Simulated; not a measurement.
# Understanding KScO2 in the NaFeO2-type structure from first principles

Method: PBEsol, scalar-relativistic; no spin polarisation; PAW, 420 eV, Γ-centred 12×12×12 mesh, 0.05 eV Gaussian smearing; PAW files: the program's generated set soft_2.

The structure was built from a prototype; whether the compound forms in it isn't claimed.

The relaxed structure (symmetry read at 0.01 Å). It takes space group R-3m (No. 166, trigonal). The conventional cell has a = 3.199 Å, b = 3.199 Å, c = 18.168 Å, α = 90.00°, β = 90.00°, γ = 120.00°. K (site symmetry -3m) has 6 O at 2.68 Å as nearest neighbours. Around Sc (site symmetry -3m) lie 6 O at 2.14 Å. O (site symmetry 3m) is surrounded by 3 Sc at 2.14 Å. (Neighbours are counted to 15 % beyond the shortest distance.)

Results at this level of theory:

| Property | Result |
| --- | --- |
| Volume | 13.42 Å³/atom |
| Band gap | 3.62 eV |
| Smallest direct gap | 4.10 eV |
| Formation energy from the elements (0 K, uncorrected) | -2.84 eV/atom |
| Bulk modulus (Birch–Murnaghan) | 106 GPa |
| Pressure derivative B0′ | 4.6 |

Formal charges K⁺, Sc³⁺, O²⁻ balance and leave closed shells on every ion, so a band insulator is expected, and the gap is 3.62 eV.

It is indirect: 3.62 eV, against 4.10 eV for the smallest direct gap. Within 0.6 eV of the edges the projected states are 96 % O 2p at the top of the valence band and 82 % Sc 3d at the bottom of the conduction band. The lowest excitation takes an electron from O back to Sc, as in ionic insulators.

Shannon's ionic radii give a check on the bond lengths: K⁺ with 6 neighbours 1.38 Å + O²⁻ 1.40 Å = 2.78 Å against a computed mean of 2.68 Å; Sc³⁺ with 6 neighbours 0.74 Å + O²⁻ 1.40 Å = 2.15 Å against a computed mean of 2.14 Å. The largest miss is -3 %; bonds shorter than the sum are usual where the bond is partly covalent, as with large, soft anions.

Question: How stiff is it, in energy terms?

Answer: B0·V0 = 106.4 GPa × 13.42 Å³ = 8.91 eV/atom sets the scale: near the minimum ΔE ≈ ½ B0 V0 x², with x = V/V0 − 1, and a pressure of 1.1 GPa squeezes the volume by about 1 %. At the ends of the curve: x = −4.0 % predicts 7.2 meV/atom and the run gives 7.7; x = +4.0 % predicts 7.1 meV/atom and the run gives 6.6. The curve is steeper than the parabola on the compressed side and flatter on the expanded side: the bulk modulus rises with pressure.

Kohn–Sham gaps of semilocal functionals lie under measured ones, often by a third or more.

Wall time of the runs with 4 atoms in the input, where recorded: PBEsol fixed-volume relaxation (4 runs), 18 to 20 s each; PBEsol single point, 22 s. They ran on 4 threads (processor not recorded). This isn't a like-for-like benchmark. The program was a development build.
